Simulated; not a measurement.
## TlBiTe2 in the NaFeO2-type structure

The computed numbers are results of PBE, scalar-relativistic (no spin polarisation) in a plane-wave PAW code at 420 eV, Γ-centred 6×3×6 mesh, 0.05 eV Gaussian smearing. The datasets are the program's generated set soft_2.

```xyz
8
Lattice="2.2921 1.3233 7.9854 -4.5841 2.6466 15.9709 0.0000 -2.6466 7.9854" Properties=species:S:1:pos:R:3 pbc="T T T"
Tl    0.0000    0.0000   11.9782
Bi    0.0000    0.0000    0.0000
Te    0.0000    0.0000    6.2137
Te    0.0000    0.0000   17.7426
Tl   -2.2921    1.3233   19.9636
Bi   -2.2921    1.3233    7.9854
Te   -2.2921    1.3233   14.1991
Te   -2.2921    1.3233   25.7281
```

The compound is reported in the structure type of the start.

The cell above (space group R-3m at a tolerance of 0.05 Å) comes from a relaxation within its symmetry on a finer mesh. All atoms were then moved at random (spread 0.10 Å) and the cell was relaxed without symmetry.

Question: What does it relax into?

Answer: It returns: the energy ends within 0.1 meV/atom of the undisturbed cell and space group R-3m is found again (tolerance 0.05 Å). The test covers only distortions that fit this cell.

step (a selection, trial steps included), E − E(end) (meV/atom) and a bar:
```
        1       24.6 ##############################
        2        8.3 ##########
        3        0.0 
        4        0.0
```

For elements this heavy, spin–orbit coupling would shift levels and gaps; it isn't included here. The k-mesh is coarse, so small energy differences aren't converged.

Wall times with 8 atoms in the input, where recorded: PBE single point, 18 s; PBE cell relaxation, 4.7 min. They ran on 2 threads of Arm Neoverse V1. Launch command: `dft run input.yaml --threads 2 --pin off --max-ram 2662MiB --backend cpu --events-out ev --progress --plain --runs-dir out`. This isn't a like-for-like benchmark. The hosts were shared with other jobs. The program was a development build.
